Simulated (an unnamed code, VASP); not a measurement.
## One calculation of GeSe, two programs

The input POSCAR:

```
GeSe
1.0
    0.0609963252      2.8108905625      2.8108905625
    2.8108905625      0.0609963252      2.8108905625
    2.8718868877      2.8718868877      0.0000000000
Ge Se
1 1
Direct
    0.0000000000      0.0000000000      0.0000000000
    0.5000000000      0.5000000000      0.5000000000
```

The input INCAR.step1:

```
PREC     = Accurate       # precision mode
ENCUT    = 520            # plane-wave cutoff, eV
ISMEAR   = -1             # smearing method
SIGMA    = 0.02           # smearing width, eV
LREAL    = False          # projectors in reciprocal space
LASPH    = True           # aspherical terms in the spheres
NELM     = 100            # most SCF steps
NBANDS   = 17             # bands
GGA      = PE             # functional
ALGO     = Normal         # electronic algorithm
EDIFF    = 1E-4           # SCF threshold, eV
LWAVE    = True           # write WAVECAR
LCHARG   = False          # write CHGCAR
```

The input INCAR.step2:

```
PREC     = Accurate       # precision mode
ENCUT    = 520            # plane-wave cutoff, eV
EDIFF    = 1E-6           # SCF threshold, eV
ISMEAR   = -1             # smearing method
SIGMA    = 0.02           # smearing width, eV
LREAL    = False          # projectors in reciprocal space
LASPH    = True           # aspherical terms in the spheres
NELM     = 100            # most SCF steps
ALGO     = Normal         # electronic algorithm
ISIF     = 2              # what is computed and relaxed
LWAVE    = False          # write WAVECAR
LCHARG   = False          # write CHGCAR
METAGGA  = R2SCAN         # meta-GGA
LMIXTAU  = True         
NBANDS   = 17             # bands
ISTART   = 1
```

File KPOINTS:

```
regular mesh
0
Gamma
  8 8 8
```

Input for the unnamed code:

```yaml
crystal:
  lattice:
    - [0.0609963252, 2.8108905625, 2.8108905625]
    - [2.8108905625, 0.0609963252, 2.8108905625]
    - [2.8718868877, 2.8718868877, 0.0]
  atoms:
    - { symbol: Ge, position: [0.0, 0.0, 0.0] }
    - { symbol: Se, position: [0.5, 0.5, 0.5] }
kpoints:
  mp_grid: { grid: [8, 8, 8] }
  band_path:
    path:
      - [0.0, 0.0, 0.0]
      - [0.5, 0.0, 0.5]
      - [0.625, 0.25, 0.625]
      - [0.375, 0.375, 0.75]
      - [0.5, 0.5, 0.5]
      - [0.5, 0.25, 0.75]
    npoints: 1
hamiltonian:
  xc: r2scan
scf:
  occupations: { method: fermi_dirac, width: 0.02 }
  n_extra_bands: 4
output:
  forces: true
  stress: true
  eigenvalues: true
```

Change from the starting cell: shear_xy strain +4.3%.

Alike in both runs: task single point; functional r2SCAN; k mesh 8 × 8 × 8; occupations fermi-dirac, width 0.02 eV; no spin polarisation.

```csv
,VASP,unnamed code
version,VASP 6.6.1,unnamed code
potentials or method,"VASP PAW PBE potentials, release 64 (Ge_d, Se)","plane waves, PAW"
plane-wave cutoff (eV),520,500
valence electrons in the cell,20,30
```

|  | VASP | unnamed code | unnamed code less VASP |
| --- | --- | --- | --- |
| pressure (GPa) | -0.1 | 0.0 | +0.05 |
| largest component of the traceless stress (GPa) | 1.24 | 1.25 | +0.008 |

The two sets of potentials don't hold the same shells in valence.

Caveats: the PAW data sets were made with another functional, which shifts forces and pressure a little (VASP).

How long it took:

|  | unnamed code | VASP |
| --- | --- | --- |
| wall time | 4.1 s | not given |
| run on | 4 threads | 1 core |
| processor | not recorded | Intel Xeon 6975P-C (Granite Rapids) |
| launch command | `dft run input.yaml --threads 4 --pin off --max-ram 3686MiB --backend cpu --events-out ev --progress --plain --runs-dir out` | `mpirun -np 1 vasp_std > vasp.out` |

Each time is that of a single run on a shared host, so it is rough. A run may also have computed things that aren't shown. The unnamed code was a development build.
